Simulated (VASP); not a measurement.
TePb: single point with HSE06

**What was measured.**

From a printed reference work, monograph, for a bulk crystal of TePb at 4.2 K: band gap 0.19 eV (direct).

Crystal: TePb.

```
Te Pb
1.0
     0.00000    3.26786    3.26786
     3.26786    0.00000    3.26786
     3.26786    3.26786    0.00000
Te Pb
1 1
Cartesian
  3.2679 3.2679 3.2679
  0.0000 0.0000 0.0000
```

* Program: VASP 6.6.1
* Task: single point
* Functional: HSE06
* Potentials or basis: VASP PAW PBE potentials, release 64 (Te, Pb_d)
* Cutoff: 400 eV
* k mesh: 4 × 4 × 4
* Occupations: gaussian, width 0.01 eV
* Spin: no spin polarisation
* Dipole correction: no
* Grid for exact exchange (PRECFOCK): Normal
* Further INCAR settings: ALGO = Normal; EDIFF = 1e-06; NBANDS = 17
* Share of exact exchange: 0.25
* Screening parameter: 0.2079 1/Å

```json
{"Pressure": "-0.5 GPa", "Band gap on the k mesh": "1.17 eV"}
```

Levels at points of the mesh, in eV from the valence-band top:
| k point | band 6 | band 7 | band 8 | band 9 | band 10 | band 11 | band 12 | band 13 | band 14 | band 15 |
| --- | --- | --- | --- | --- | --- | --- | --- | --- | --- | --- |
| (0.00, 0.00, 0.00) | -12.96 | -6.01 | -1.43 | -1.43 | -1.43 | 4.73 | 4.73 | 4.73 | 6.46 | 6.46 |
| (0.50, 0.00, 0.00) | -11.47 | -9.19 | -0.99 | -0.99 | 0.00 | 1.17 | 1.75 | 1.75 | 9.11 | 9.96 |
| (0.50, 0.50, 0.00) | -11.21 | -7.79 | -4.77 | -2.96 | -2.96 | 3.87 | 6.16 | 6.16 | 7.41 | 10.86 |

Wall time 16 min on 1 thread of Intel Xeon 8259CL, with other jobs on the host, peak memory 0.28 GiB.

Against the measured gap of TePb, 0.19 eV (direct; 4.2 K; a printed reference work, monograph), the calculated 1.17 eV is off by +0.98 eV. Spin-orbit coupling on Pb, Te is left out. The value is that of HSE06 on a finite k mesh, which can miss the band edges, without temperature or zero-point motion.

Caveat: the PAW data sets were made with another functional, which shifts forces and pressure a little; spin-orbit coupling is left out, which moves the levels of the heavy elements.
